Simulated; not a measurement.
The guess for ZnSn₂N₃ was proposed by analogy with related compounds (Imm2, No. 44). Its size is a guess.

```cif
data_structure
_symmetry_space_group_name_H-M 'P 1'
_symmetry_Int_Tables_number 1
_cell_length_a 6.1837
_cell_length_b 6.1837
_cell_length_c 6.1837
_cell_angle_alpha 146.444
_cell_angle_beta 60.008
_cell_angle_gamma 131.800
_cell_volume 96.54
loop_
_atom_site_label
_atom_site_type_symbol
_atom_site_fract_x
_atom_site_fract_y
_atom_site_fract_z
_atom_site_occupancy
Zn1 Zn 0.00000 0.00000 0.00000 1
Sn1 Sn 0.66700 0.00000 0.66700 1
Sn2 Sn 0.33300 0.00000 0.33300 1
N1 N 0.08300 0.25000 0.83300 1
N2 N 0.41700 0.25000 0.16700 1
N3 N 0.75000 0.25000 0.50000 1
```

These are results of DFT PBE, scalar-relativistic, plane waves, PAW, not measurements. Cutoff 420 eV, Gaussian smearing, Γ-centred meshes. Cell and atoms relax first on a coarse mesh, the cell is then made exact in the group found at 0.06 to 0.08 Å, and last on a converged mesh; the steps can't lower the symmetry of their start. No spin polarisation.

A guess keeps its type if space group and coordination stay and the shape of the cell changes little (axis ratios within about 15 %, angles within 6°); the volume may change.

Question: Does this structure survive the relaxation?

Answer: It keeps its type. The symmetry stays Imm2 (No. 44). The volume per atom shrinks by 6.2 %, from 16.1 to 15.1 Å³. The shortest distance goes from 2.18 Å (Sn–N) to 2.10 Å (Zn–N). Counting neighbours within 15 % of an atom's shortest distance, the start has N 4, Sn 4, Zn 4 and the end N 4, Sn 4, Zn 4.

The last run used a 10×10×10 mesh for its 6-atom cell and Gaussian smearing of 0.10 eV. An odd number of electrons in the primitive cell allows no gap without spin; a larger cell or a magnetic state could open one. A later test with randomly moved atoms came back to the same energy, though modes that don't fit the test's cell weren't probed.

Of two of the runs behind this (PBE cell relaxation; inputs of 6 atoms), the shorter took 32 s of wall time and the longer 98 s, on one thread of AMD EPYC 9R45 (Zen 5). Launch command: `dft run input.yaml --threads 1 --pin off --max-ram 2560MiB --backend cpu --events-out ev --progress --plain --runs-dir out`. The hosts were shared, so the times are rough. The program was a development build.
